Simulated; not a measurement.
**CuSe: relaxation of cell and atoms**

Computed with DFT, PBE, PAW with the program's default frozen-core files, scalar-relativistic.

Command: `dft run input.yaml --threads 1 --pin off --max-ram 3072MiB --backend cpu --events-out ev --progress --plain --runs-dir out` The run took 72 s on 1 thread of Arm Neoverse V2 (shared host), peak memory 0.4 GiB.

```yaml
crystal:
  lattice:
    - [3.9465964075, 0.0, 0.0]
    - [-1.9732982037, 3.4178527473, 0.0]
    - [0.0, 0.0, 6.4329521442]
  atoms:
    - { symbol: Cu, position: [0.3333333333, 0.6666666667, 0.0] }
    - { symbol: Cu, position: [0.6666666667, 0.3333333333, 0.5] }
    - { symbol: Se, position: [0.3333333333, 0.6666666667, 0.376] }
    - { symbol: Se, position: [0.6666666667, 0.3333333333, 0.876] }
kpoints:
  mp_grid: { grid: [10, 10, 5] }
scf:
  occupations: { method: fermi_dirac, width: 0.08 }
hamiltonian:
  xc: pbe
  pseudopotentials: { kind: paw }
output:
  forces: true
  stress: true
relax:
  f_tol: 0.005
  max_steps: 80
  cell: {}
```

The cell is built from the wurtzite type as a first guess.

The cutoff is 420 eV; energies and pressures of the walk include the program's estimate of the Pulay term.

Each frame lists the cell vectors (Å), then Cartesian positions (Å) and forces (eV/Å). Free energies count from the first step, -24188.9463 eV.

The walk took 6 evaluations in all; steps that aren't listed are left out.

Step 1: E = 0.0 meV, P = -2.19 GPa

```
cell 3.9466 0.0000 0.0000 -1.9733 3.4179 0.0000 0.0000 0.0000 6.4330
Cu    0.0000    2.2786    0.0000     0.000   0.000   0.102
Cu    1.9733    1.1393    3.2165     0.000   0.000   0.102
Se    0.0000    2.2786    2.4188     0.000   0.000  -0.102
Se    1.9733    1.1393    5.6353     0.000   0.000  -0.102
```

Step 2: E = -37.4 meV, P = -0.93 GPa

```
cell 3.8860 0.0000 0.0000 -1.9430 3.3654 0.0000 0.0000 0.0000 6.4816
Cu    0.0000    2.2436    0.0180     0.000   0.000   0.093
Cu    1.9430    1.1218    3.2588     0.000   0.000   0.093
Se    0.0000    2.2436    2.4191     0.000   0.000  -0.093
Se    1.9430    1.1218    5.6599     0.000   0.000  -0.093
```

Step 3: E = -53.2 meV, P = -0.01 GPa

```
cell 3.7890 0.0000 0.0000 -1.8945 3.2814 0.0000 0.0000 0.0000 6.6695
Cu    0.0000    2.1876    0.0671     0.000   0.000  -0.039
Cu    1.8945    1.0938    3.4018     0.000   0.000  -0.039
Se    0.0000    2.1876    2.4407     0.000   0.000   0.039
Se    1.8945    1.0938    5.7754     0.000   0.000   0.039
```

(1) How does the relaxation end?

Answers

(1) It converges, with a = 3.813 Å, b = 3.813 Å, c = 6.603 Å, α = 90.00°, β = 90.00°, γ = 120.00° (conventional cell, space group P6_3mc). The last solve (on a basis chosen afresh for the final cell, so its energy is not quite comparable) gives E = -54.6 meV, P = 0.01 GPa:
```
cell 3.8127 0.0000 0.0000 -1.9064 3.3019 0.0000 0.0000 0.0000 6.6028
Cu    0.0000    2.2013    0.0529     0.000   0.000   0.000
Cu    1.9064    1.1006    3.3543     0.000   0.000   0.000
Se    0.0000    2.2013    2.4298     0.000   0.000   0.000
Se    1.9064    1.1006    5.7312     0.000   0.000   0.000
```
